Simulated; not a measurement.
## A series in volume per atom on Au

Results calculated with a development build, not measured. Equation of state of a cubic crystal from periodic Kohn-Sham density functional theory without spin; pressure of the converged LAPW basis.

Cell of the first row (space group Fm-3m, No. 225):
```
CELL_PARAMETERS angstrom
0.00000 2.02170 2.02170
2.02170 0.00000 2.02170
2.02170 2.02170 0.00000
ATOMIC_POSITIONS crystal
Au 0.00000 0.00000 0.00000
```

Settings of every row: formula Au; structure type fcc; functional r2SCAN; spin treatment none; k mesh 14x14x14; occupation method fermi-dirac; occupation width 0.1 eV; datasets all-electron LAPW; dirac inner shells no; nucleus point.

Limits: no spin-orbit coupling, which can matter with elements this heavy.

```
row  volume per atom (Å³)  pressure (GPa)  energy above lowest point (meV/atom)
  1                16.526          10.876                                  31.9
  2                17.065           4.534                                  6.36
  3                17.604               ?                                     ?
  4                18.143          -4.681                                  9.09
  5                18.682          -7.984                                 30.59
```

Question: what pressure should row 3 give?

Worked fit of pressure. Take u = (V_r/V)^(2/3) − 1 with V_r = 17.604 Å³ an atom, which is twice the finite (Eulerian) strain; such expansions in the strain, on which the Birch-Murnaghan equation of state is built, carry the rest volume and the bulk modulus. The shown rows have u = 0.04303, 0.02095, -0.01991, -0.03885. Least squares give pressure = −0.5789 + 226.09 × u + 924.71 × u² GPa; a straight line predicts inner rows, each left out in turn, worse (root mean square 0.9 against 0.079 GPa). The rows lie off it by 0.014, -0.030, 0.033, -0.017 (root mean square 0.025 GPa). The pressure vanishes at u = 0.0025, or V = 17.54 Å³ an atom, and there the bulk modulus at fixed shape and fractions is B = −V dP/dV = (2/3)(1 + u) dP/du = 154 GPa. The withheld row has u = 0, so the fit gives −0.5789 + 226.09 × (0) + 924.71 × (0)² = -0.579 GPa.

The calculation gave -0.574 GPa. The fit lies 0.005 GPa (0.027 % of the column's range) below it; its largest miss of a shown row is 0.033 GPa.

The other values of row 3: energy above lowest point 0 meV/atom.
